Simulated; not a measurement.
## WO2, a known structure type with other elements, at an estimated volume

```
W O
1.0
     4.81363    0.00000    0.00000
     0.00000    4.81363    0.00000
     0.00000    0.00000    3.16425
W O
2 4
Direct
  0.00000 0.00000 0.00000
  0.50000 0.50000 0.50000
  0.30400 0.30400 0.00000
  0.69600 0.69600 0.00000
  0.80400 0.19600 0.50000
  0.19600 0.80400 0.50000
```

The numbers come from plane-wave PAW DFT: LDA, with U_eff = 3.92 eV on W d (all-electron-ortho-atomic projectors), spin-orbit coupling, 420 eV, 4×4×6 Γ-centred k points, gaussian occupations (width 0.0152 eV). Nothing was relaxed.

The state carries no moments; the state need not be the lowest.

**Question.** What does the stress say?

**Answer.** The pressure is -17.1 GPa (compression positive), so with the atoms held at these fractions the cell would first shrink. The principal stresses -18.5, -18.5, -14.3 GPa differ, so its shape would change too.

**Question.** What is the band gap?

**Answer.** The gap is 0.76 eV, indirect (the least direct gap found is 1.06 eV).

**Question.** Where is the largest force?

**Answer.** The largest is on O6 (and as large on other atoms): 0.66 eV/Å, components (0.46, -0.46, 0.00). It makes 0° with the line to a nearest neighbour, W2 at 2.07 Å, pointing towards it.

**Question.** Give the Bader charges.

**Answer.** Bader charges in e: W +2.40, O -1.20. In the mean W gives up most and O takes most.

Origin: a known structure type with other elements, at an estimated volume, so it need not be a known compound. Caveats: started without moments under time reversal, so no moment could form; atoms or cell far from equilibrium.

Run time: the run behind this (6 atoms in its input) took 49 s of wall time on 2 threads (processor not recorded). The command was `dft run input.yaml --threads 2 --pin off --max-ram 5120MiB --backend cpu --events-out ev --progress --plain --runs-dir out`. The program was a development build.
